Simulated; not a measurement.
## Li started on an In site and an In vacancy, 7.20 Å apart on the ideal sites in zincblende InP, 63 atoms, charge 0

All numbers come from an electronic-structure code (PAW, plane waves, no spin–orbit coupling) at the single k point (¼, ¼, ¼) without its symmetry partners. The atoms were relaxed with PBEsol in a fixed cell; other functionals are single points on those atoms unless said otherwise. The valence top and gap of the host come from its small cell on a dense mesh, with the band extrema sought between the mesh points, lined up by the mean potential, PBEsol gap 0.57 eV, r²SCAN gap 1.11 eV.

Cell: a = 11.756 Å, b = 11.756 Å, c = 11.756 Å, α = 90.00°, β = 90.00°, γ = 90.00°.

Nearest atoms after relaxation, from the placed atom (for vacancies from the middle of the vacant sites): P at 2.41 Å, P at 2.45 Å, P at 2.45 Å, P at 2.47 Å.

Chemical potentials μ are those of reference phases of the elements at zero temperature by the same functional (the usual solids, diamond for C, grey Sn, and the molecules H2, N2, O2, F2, Cl2, Br2 and S8).

```csv
functional,E(defect) − E(host) − Σ nμ + q·E_VBM (eV),monopole (eV),alignment (eV),formation energy at E_F = VBM (eV),moment (μB),"wall time, shared host"
PBEsol,5.79,0.00,0.00,5.79,1.0,6.4 s on NVIDIA GB200 (relaxation)
r²SCAN,6.44,0.00,0.00,6.44,1.0,9.7 s on NVIDIA GB200
```

r²SCAN one-electron levels near the gap (the ten most localised at most), from the host's valence top:

| level (eV) | spin | filling | atoms sharing it | element of the atom with most weight |
| --- | --- | --- | --- | --- |
| -0.19 | down | 0.00 | 36.9 | spread |
| -0.16 | down | 0.00 | 28.4 | spread |
| -0.11 | up | 0.00 | 15.8 | P |
| -0.10 | up | 0.00 | 17.5 | P |
| 0.15 | down | 0.00 | 3.1 | P |

The charge may sit partly in a band of the host, at the cell's one k point and not at the band edge; then the formation energy is too high and the charge correction doesn't apply as it stands.

All elements are taken at their own reference at once; growth conditions shift these energies, within the limits that competing phases set.

One k point and a cell of this size can leave errors of several tenths of an eV in such numbers.

The neutral pair is costly with both functionals, as expected when one In atom is missing and another is replaced by an atom that brings too few valence electrons for the surrounding bonds. Li supplies one valence electron where In supplied three, leaving two holes, and the vacancy adds three more. The five empty levels, three spin-down and two spin-up, match this count and the moment of 1.0 μB. An odd electron number requires an unpaired spin, so the moment alone is no sign of strong local magnetism.

The holes probably occupy mainly P 3p states, which form the top of the valence band and the dangling bonds around a cation vacancy. Li contributes little there because its 2s state lies high in energy and its electron is largely given up to the P neighbours. The more compact empty level at 0.15 eV may be a vacancy-derived state, but it lies too close to the band edge to establish a deep acceptor. Whether Li and the vacancy attract each other remains open without the energies of the separate defects.
